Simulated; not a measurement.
# Sb2O3: energy above lowest point and pressure against volume per atom

Equation of state of a cubic crystal from periodic Kohn-Sham density functional theory without spin; pressure corrected for the finite basis. The results are calculated, by a development build.

Cell of the first row (space group Pn-3m, No. 224):
```
cell vectors (Å)
   5.2888     0.0000     0.0000
   0.0000     5.2888     0.0000
   0.0000     0.0000     5.2888
atoms (fractions of the cell vectors)
Sb  0.25000  0.25000  0.25000
Sb  0.75000  0.75000  0.25000
Sb  0.75000  0.25000  0.75000
Sb  0.25000  0.75000  0.75000
O   0.50000  0.00000  0.00000
O   0.00000  0.50000  0.00000
O   0.00000  0.00000  0.50000
O   0.50000  0.50000  0.00000
O   0.50000  0.00000  0.50000
O   0.00000  0.50000  0.50000
```

Settings of every row: formula Sb2O3; structure type cubic X2O3; functional PBE; spin treatment none; k mesh 20x20x20; occupation method fermi-dirac; occupation width 0.061225619 eV; wave cutoff 420 eV; datasets soft-1 PAW; density cutoff ratio 4.

Limits: a cubic model structure, not a phase known at ambient conditions.

```
row  volume per atom (Å³)  energy above lowest point (meV/atom)  pressure (GPa)
  1                14.794                                 21.44           7.693
  2                15.109                                  9.17            4.85
  3                15.423                                   2.2            2.29
  4                15.738                                     0          -0.017
  5                16.053                                  2.11          -2.096
  6                16.368                                   8.1          -3.971
  7                16.682                                     ?               ?
```

Question: what energy above lowest point and pressure should row 7 give?

Worked fit of energy above lowest point. Take u = (V_r/V)^(2/3) − 1 with V_r = 15.581 Å³ an atom, which is twice the finite (Eulerian) strain; such expansions in the strain, on which the Birch-Murnaghan equation of state is built, carry the rest volume and the bulk modulus. The shown rows have u = 0.03516, 0.02072, 0.00682, -0.00666, -0.0197, -0.03232. Least squares give energy above lowest point = 0.532 + 162.58 × u + 12284.8 × u² meV/atom; a straight line predicts inner rows, each left out in turn, worse (root mean square 5.4 against 0.015 meV/atom). The rows lie off it by 0.00, 0.00, -0.01, 0.01, 0.01, -0.01. Its lowest point lies at u = -0.0066, or V = 15.74 Å³ an atom, and the curvature there gives the bulk modulus at fixed shape and fractions, B = (4/9)(1 + u)² E″(u)/V = 110 GPa. The withheld row has u = -0.0445, so the fit gives 0.532 + 162.58 × (-0.0445) + 12284.8 × (-0.0445)² = 17.62 meV/atom.

The calculation gave 17.59 meV/atom. The fit lies 0.03 meV/atom (0.14 % of the column's range) above it; its largest miss of a shown row is 0.01 meV/atom. This row lies beyond the range of the fit.

Worked fit of pressure. Take u = (V_r/V)^(2/3) − 1 with V_r = 15.581 Å³ an atom, which is twice the finite (Eulerian) strain; such expansions in the strain, on which the Birch-Murnaghan equation of state is built, carry the rest volume and the bulk modulus. The shown rows have u = 0.03516, 0.02072, 0.00682, -0.00666, -0.0197, -0.03232. Least squares give pressure = 1.1033 + 171.507 × u + 451.49 × u² GPa; a straight line predicts inner rows, each left out in turn, worse (root mean square 0.2 against 0.0047 GPa). The rows lie off it by 0.001, -0.001, -0.004, 0.002, 0.004, -0.003. The pressure vanishes at u = -0.0065, or V = 15.74 Å³ an atom, and there the bulk modulus at fixed shape and fractions is B = −V dP/dV = (2/3)(1 + u) dP/du = 110 GPa. The withheld row has u = -0.0445, so the fit gives 1.1033 + 171.507 × (-0.0445) + 451.49 × (-0.0445)² = -5.635 GPa.

The calculation gave -5.66 GPa. The fit lies 0.025 GPa (0.19 % of the column's range) above it; its largest miss of a shown row is 0.004 GPa. This row lies beyond the range of the fit.
